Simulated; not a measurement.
**Two states of FeP**

```xyz
4
Lattice="4.9643 2.4822 2.4822 2.4822 4.9643 2.4822 2.4822 2.4822 4.9643" Properties=species:S:1:pos:R:3 pbc="T T T"
Fe    0.0000    0.0000    0.0000
Fe    4.9643    4.9643    4.9643
P     2.4822    2.4822    2.4822
P     7.4465    7.4465    7.4465
```

Single point with PBE, with U_eff = 3.7 eV on Fe d (all-electron-ortho-atomic projectors). Cutoff 420 eV, PAW datasets, 6×6×6 Γ-centred k mesh, fermi-dirac filling (width 0.1 eV).

State A: Fe1 up, Fe2 down (collinear spin). State B: Fe1 up, Fe2 up (collinear spin).

Task: Compare the two self-consistent states.

Result: State B is lower by 48.7 meV an atom at zero smearing; in free energy at this smearing B lies -46.7 meV an atom from A.

| state | free energy (meV/atom) | largest moment in a small sphere (μB) | net moment (μB/cell) | gap on mesh (eV) | pressure (GPa) | largest force (eV/Å) |
| --- | --- | --- | --- | --- | --- | --- |
| A | 46.7 | 3.23 | 0.00 | metal | 5.1 | 0.00 |
| B | 0.0 | 3.10 | 6.06 | metal | 2.2 | 0.11 |

Origin: a known structure type with other elements, at an estimated volume, so it need not be a known compound. Caveats: the state breaks the symmetry of the cell; the k mesh is coarse if the cell is a metal.

Of two timed runs behind this (inputs of 4 atoms), the shorter needed 50 s of wall time and the longer 1.9 min, on one thread (processor not recorded). The program was a development build.
